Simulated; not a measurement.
Theory: DFT PBE, scalar-relativistic, plane waves, PAW. All cells share a 420 eV cutoff and Γ-centred k meshes spaced at most about 0.3 Å⁻¹ (about 0.25 or finer for metals, 2π included). Spin is collinear in cells that carry moments; the others ran without spin or lost their moments.

Each guess is relaxed in cell and atoms at zero pressure, on a coarse mesh first where it starts far from rest and then on a converged one. The steps can't lower the symmetry of the start, but it can rise. Energies are static (0 K, no zero-point motion).

Two unrelaxed guesses for TiSi3N4:

A. (collinear spin from parallel moments)

```yaml
crystal:
  lattice:
    - [3.29290, 0.00000, 0.00000]
    - [0.00000, 4.65686, 0.00000]
    - [0.00000, 0.00000, 6.58580]
  atoms:
    - { symbol: Ti, position: [0.50000, 0.50000, 0.00000] }
    - { symbol: Si, position: [0.00000, 0.00000, 0.75000] }
    - { symbol: Si, position: [0.00000, 0.00000, 0.25000] }
    - { symbol: Si, position: [0.50000, 0.50000, 0.50000] }
    - { symbol: N, position: [0.00000, 0.50000, 0.75000] }
    - { symbol: N, position: [0.50000, 0.00000, 0.00000] }
    - { symbol: N, position: [0.00000, 0.50000, 0.25000] }
    - { symbol: N, position: [0.50000, 0.00000, 0.50000] }
```

B. (collinear spin from parallel moments)

```yaml
crystal:
  lattice:
    - [-2.32843, 2.32843, 4.65686]
    - [2.32843, -2.32843, 4.65686]
    - [2.32843, 2.32843, -4.65686]
  atoms:
    - { symbol: Ti, position: [0.50000, 0.50000, 0.00000] }
    - { symbol: Si, position: [0.00000, 0.00000, 0.00000] }
    - { symbol: Si, position: [0.75000, 0.25000, 0.50000] }
    - { symbol: Si, position: [0.25000, 0.75000, 0.50000] }
    - { symbol: N, position: [0.25000, 0.25000, 0.00000] }
    - { symbol: N, position: [0.00000, 0.50000, 0.50000] }
    - { symbol: N, position: [0.75000, 0.75000, 0.00000] }
    - { symbol: N, position: [0.50000, 0.00000, 0.50000] }
```

**Question.** Which guess leads to the lower structure, and by how much?

**Answer.** A ends lower, by 86 meV/atom. A: Pmmm at 12.6 Å³/atom → Pmmm at 9.1 Å³/atom; B: I4/mmm at 12.6 Å³/atom → I4/mmm at 9.3 Å³/atom. Counting N atoms around Si and Ti (those within 1.25 times the shortest such distance or 1.15 times the sum of covalent radii; a plus sign parts nearer from farther groups; a slash parts the counts of unlike sites), the end of A has Ti 6, Si 4+2/6 and the end of B has Ti 6, Si 6. End of A. Conventional cell: a = 2.802 Å, b = 4.224 Å, c = 6.133 Å. Ti has 2 N at 2.11 Å, 4 N at 2.27 Å, 2 Ti at 2.80 Å and 10 Si at 2.95–3.07 Å; Si on a site of symmetry mm2 has 6 N at 2.06–2.13 Å, 2 Si at 2.80 Å, 4 Ti at 2.95 Å and 6 Si at 2.97–3.10 Å; around N on a site of symmetry mm2 lie 2 Si at 1.89 Å, 2 Si at 2.13 Å and 2 Ti at 2.27 Å; 3 more sites not described. End of B. Conventional cell: a = 4.203 Å, c = 8.404 Å. Around Ti lie 4 N at 2.10 Å, 2 N at 2.26 Å and 12 Si at 2.97 Å; Si on a site of symmetry 4/mmm has 2 N at 1.94 Å, 4 N at 2.10 Å, 8 Si at 2.97 Å and 4 Ti at 2.97 Å; around N on a site of symmetry 4mm lie 1 Si at 1.94 Å, 4 Si at 2.11 Å and 1 Ti at 2.26 Å; 2 more sites not described.

Ends held by symmetry can be saddle points. Neither end is the lowest form computed: that has space group Pm (No. 6) and lies 0.65 eV/atom below the better end. The magnetic state reached may not be the lowest. Some types were kept out of the candidates beforehand, so the set may lack a known form.
